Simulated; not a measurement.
Computed with DFT PBE, scalar-relativistic, plane waves, PAW. All cells share a 420 eV cutoff and Γ-centred k meshes spaced about 0.3 Å⁻¹ or finer (0.25 for metals, 2π included). No spin polarisation.

These are static total energies at zero pressure.

Two forms of Be2SeO2 were relaxed alike.

A.

```xyz
5
Lattice="1.3508 0.7799 12.2120 -1.3508 0.7799 12.2120 0.0000 -1.5598 12.2120" Properties=species:S:1:pos:R:3 pbc="T T T"
Be    0.0000    0.0000   36.0490
Be    0.0000    0.0000   27.4520
Se    0.0000    0.0000    7.3276
O     0.0000    0.0000   23.8371
O     0.0000    0.0000   15.2420
```

B.

```xyz
5
Lattice="2.7012 0.0000 0.0000 -1.3506 2.3393 0.0000 0.0000 0.0000 12.7521" Properties=species:S:1:pos:R:3 pbc="T T T"
Be    0.0000    0.0000    4.1632
Be    0.0000    0.0000    8.5889
Se    0.0000    0.0000    0.0000
O     0.0000    1.5596    8.5877
O     0.0000    1.5596    4.1644
```

Question: Which form is favoured at zero pressure, and by what margin per atom?

Answer: They are level within the accuracy (under 1 meV/atom apart). A has space group R3m (No. 160), 15.4 Å³/atom and no gap on its mesh; B has space group P-6m2 (No. 187), 16.1 Å³/atom and no gap. In A, Be on its first site is surrounded by 3 O at 1.56 Å; Se is surrounded by 6 Se at 2.70 Å; around O on its first site lie 3 Be at 1.56 Å; 2 more sites not described. In B, Be is surrounded by 3 O at 1.56 Å; Se has 6 Se at 2.70 Å; O has 3 Be at 1.56 Å. Both come from trial cells of a structure search, whose lowest cell (P1, 15.3 Å³/atom) lies 95 meV/atom below the lower of the two.

For metals, differences of a few meV/atom aren't resolved. No dispersion correction is applied, so the spacing and binding between layers, chains or molecules are poorly described (R3m, P-6m2), and this can change margins and order among such cells. With atoms moved at random, B came back. A had no clear such test and can be a saddle point. Some types were kept out of the candidates beforehand, so the set may lack a known form.

Timing: 3 of the runs behind this (PBE cell relaxation; inputs of 5 to 10 atoms) needed 7.9 s to 8.2 min of wall time each, on one thread of AMD EPYC 9R45 (Zen 5). Launch command: `dft run input.yaml --threads 1 --pin off --max-ram 2560MiB --backend cpu --events-out ev --progress --plain --runs-dir out`. The hosts were shared with other jobs. The program was a development build.
